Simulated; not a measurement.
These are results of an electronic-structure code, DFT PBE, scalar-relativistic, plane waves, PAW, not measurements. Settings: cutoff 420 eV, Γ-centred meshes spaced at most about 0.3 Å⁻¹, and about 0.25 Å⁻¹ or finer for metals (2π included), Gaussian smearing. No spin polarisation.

All energies are static (0 K, no zero-point motion).

**Question.** Order these relaxed structures of Ge4S3 by energy, lowest first, with the energy over the lowest of them.
A. Space group R-3m (No. 166), trigonal, a = 3.677 Å, c = 35.254 Å. Ge on its first site is surrounded by 3 S at 2.74 Å and 3 Ge at 2.80 Å; Ge on its second site is surrounded by 6 S at 2.65–2.68 Å; S on a site of symmetry 3m is surrounded by 6 Ge at 2.65–2.74 Å; around S on a site of symmetry -3m lie 6 Ge at 2.68 Å.
B. Space group P-43m (No. 215), cubic, a = 5.340 Å. Ge is surrounded by 3 S at 2.53 Å and 3 Ge at 2.95 Å; S has 4 Ge at 2.53 Å.

**Answer.** A (0 meV/atom), B (18 meV/atom). Counting S atoms around Ge (those within 1.25 times the shortest such distance or 1.15 times the sum of covalent radii; the shortest distance is added where it is long for a bond; a slash parts the counts of unlike sites): A has Ge 3 from 2.7 Å/6; B has Ge 3. Both come from invented guesses. The lowest form computed isn't among them: it has space group Pmm2 (No. 25), 27.4 Å³/atom and lies 66 meV/atom below the best shown.

The k mesh leaves some 4 meV/atom of noise in the energy of each metallic cell. Cells relaxed within their symmetry can be saddle points. Some types were kept out of the candidates beforehand, so the set may lack a known form.
